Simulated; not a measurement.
The calculation used an electronic-structure code, DFT PBE, scalar-relativistic, plane waves, PAW. All cells share a 420 eV cutoff and Γ-centred k meshes spaced at most about 0.3 Å⁻¹ (2π included). No spin polarisation.

These are static total energies at zero pressure.

Two forms of KBr were relaxed alike.

A.

```
K Br
1.0
     4.63471    0.00000    0.00000
    -2.31736    4.01378    0.00000
     0.00000    0.00000    8.12416
K Br
2 2
Cartesian
  0.0000 0.0000 4.0621
  0.0000 0.0000 0.0000
  2.3174 1.3379 6.0931
  0.0000 2.6759 2.0310
```

B.

```
K Br
1.0
     5.67562    0.00000    0.00000
    -2.83781    4.91523    0.00000
     0.00000    0.00000    6.64402
K Br
2 2
Direct
  0.66667 0.33333 0.25000
  0.33333 0.66667 0.75000
  0.33333 0.66667 0.25000
  0.66667 0.33333 0.75000
```

Question: Which would you expect to be lower, and how large is the difference?

Answer: A is lower, by 16 meV/atom. A has the nickel arsenide type, space group P6_3/mmc (No. 194), 37.8 Å³/atom and a gap of 4.24 eV on its mesh; B has space group P6_3/mmc (No. 194), 46.3 Å³/atom and a gap of 4.14 eV. Counting Br atoms around K (those within 1.25 times the shortest such distance or 1.15 times the sum of covalent radii), A has K 6 and B has K 5. The denser one is the lower, and pressure would at first widen the difference. In A, K has 6 Br at 3.36 Å; around Br lie 6 K at 3.36 Å. In B, K has 5 Br at 3.28–3.32 Å; Br is surrounded by 5 K at 3.28–3.32 Å. Both come from invented guesses. The lowest form computed isn't among them: it has the rock salt type, space group Fm-3m (No. 225), 37.7 Å³/atom, is reached from a cell as deposited in COD and lies 25 meV/atom below the best shown.

Kohn–Sham gaps at this level usually fall short of measured ones. Cells relaxed within their symmetry can be saddle points. Some structure types and database cells were kept out of the candidates from the start, so a known form may be missing.
